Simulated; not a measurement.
**An added Li started as a split pair with an O atom in cubic perovskite BaZrO3, 41 atoms, charge 0**

All numbers come from an electronic-structure code (PAW, plane waves, no spin–orbit coupling) at the single k point (¼, ¼, ¼) without its symmetry partners. The atoms were relaxed with PBEsol in a fixed cell; other functionals are single points on those atoms unless said otherwise. The valence top and gap of the host come from its small cell on a dense mesh, with the band extrema sought between the mesh points, lined up by the mean potential, PBEsol gap 3.17 eV, r²SCAN gap 3.78 eV.

Cell: a = 8.362 Å, b = 8.362 Å, c = 8.362 Å, α = 90.00°, β = 90.00°, γ = 90.00°.

Nearest atoms after relaxation, from the placed atom (for vacancies from the middle of the vacant sites): O at 1.97 Å, O at 1.97 Å, O at 1.98 Å, O at 1.98 Å, Ba at 2.44 Å, Ba at 2.44 Å, Zr at 2.95 Å, Zr at 2.95 Å.

Chemical potentials μ are those of reference phases of the elements at zero temperature by the same functional (the usual solids, diamond for C, grey Sn, and the molecules H2, N2, O2, F2, Cl2, Br2 and S8).

```tsv
functional	E(defect) − E(host) − Σ nμ + q·E_VBM (eV)	monopole (eV)	alignment (eV)	formation energy at E_F = VBM (eV)	moment (μB)	wall time, shared host
PBEsol	1.90	0.00	0.00	1.90	1.0	3.5 min on 8 threads of Neoverse-V1 (relaxation)
r²SCAN	2.37	0.00	0.00	2.37	1.0	60 s on 8 threads of Neoverse-V1
```

r²SCAN one-electron levels near the gap (the ten most localised at most), from the host's valence top:

| level (eV) | spin | filling | atoms sharing it | element of the atom with most weight |
| --- | --- | --- | --- | --- |
| -0.23 | up | 1.00 | 15.0 | spread |
| -0.23 | down | 1.00 | 15.1 | spread |
| -0.17 | up | 1.00 | 23.0 | spread |
| -0.17 | down | 1.00 | 23.0 | spread |
| -0.12 | down | 1.00 | 22.7 | spread |
| -0.11 | up | 1.00 | 22.7 | spread |
| -0.08 | up | 1.00 | 21.9 | spread |
| -0.08 | down | 1.00 | 21.9 | spread |
| -0.07 | down | 1.00 | 21.1 | spread |
| -0.06 | up | 1.00 | 21.1 | spread |

All elements are taken at their own reference at once; growth conditions shift these energies, within the limits that competing phases set.

The ideal cubic host may itself distort, and that gain is in these energies.

One k point and a cell of this size can leave errors of several tenths of an eV in such numbers.
